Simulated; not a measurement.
## SrIr₂ (MgCu2-type structure)

Method: r²SCAN, scalar-relativistic; no spin polarisation; PAW, 500 eV, 6×6×6 k-mesh, Gaussian smearing of 0.05 eV. The datasets are the program's generated set soft_2.

```yaml
crystal:
  lattice:
    - [0.00000, 3.84679, 3.84679]
    - [3.84679, 0.00000, 3.84679]
    - [3.84679, 3.84679, 0.00000]
  atoms:
    - { symbol: Sr, position: [0.75000, 0.75000, 0.75000] }
    - { symbol: Sr, position: [0.50000, 0.50000, 0.50000] }
    - { symbol: Ir, position: [0.12500, 0.12500, 0.12500] }
    - { symbol: Ir, position: [0.62500, 0.12500, 0.12500] }
    - { symbol: Ir, position: [0.12500, 0.62500, 0.12500] }
    - { symbol: Ir, position: [0.12500, 0.12500, 0.62500] }
```

The compound is reported in the structure type of the start.

The cell is relaxed to zero pressure at this level.

Path: Γ–X–U | K–Γ–L–W–X, with Γ = (0.000, 0.000, 0.000), X = (0.500, 0.000, 0.500), U = (0.625, 0.250, 0.625), K = (0.375, 0.375, 0.750), L = (0.500, 0.500, 0.500), W = (0.500, 0.250, 0.750) in reciprocal vectors of the calculation's cell.

Is it a metal or an insulator, and if it has a gap, where are the band edges on this path?

A metal: bands cross the Fermi level.

Bands as a text map, energy in eV from the Fermi level (dashes), each leg drawn with the same width:
```
  4.86 | **  *********** *   ** ***       *        *****
  4.57 |   **        ****  **      **    *  *******     
  4.29 |     ***************         *******************
  4.00 |     *     ****** *           *******           
  3.71 |    *            ***        **     *            
  3.43 |   *               **      *      *             
  3.14 |   *               **     *      *              
  2.86 |  *              ** **   *    ****              
  2.57 |**   *        ***  * ***********  **            
  2.29 |    * *   ****                  *   *           
  2.00 |   *   ****         *      * *****   *     *****
  1.71 |  *   *    **        *    * *    **   *****     
  1.43 |*** **       ***   ** ******      ****          
  1.14 |** *            *** *****          *            
  0.86 | **              *****   *          *           
  0.57 |   *            *  **     *          *          
  0.29 |  * **      **** *** *     *          *****     
  0.00 |-----**-*********---------*-**********-----***--
 -0.29 |***********       ***********     *          ***
 -0.57 |***       ****************   *********    ***   
 -0.86 | * **         ********   ***       *******      
 -1.14 |  ****       ****  **     **        **   **     
 -1.43 |    ***   ********* *      **      ***     **   
 -1.71 |   * * *******   * *        ***********      ***
 -2.00 |     ******     ****        **    **************
 -2.29 |    * *********** *          ** ****************
 -2.57 |     *************           ******* ***********
 -2.86 |    ** *******   ***        ********************
        Γ      X      UK       Γ       L       W       X
```

No spin–orbit coupling, a notable omission for heavy elements.

The r2SCAN single point behind this (6 atoms in its input) needed 19 s on 4 threads of Intel Xeon Platinum 8488C (Sapphire Rapids), with a peak memory of 1 GiB. The command was `dft run input.yaml --threads 4 --pin off --max-ram 7168MiB --backend cpu --events-out ev --progress --plain --runs-dir out`. The host was shared with other jobs. The program was a development build.
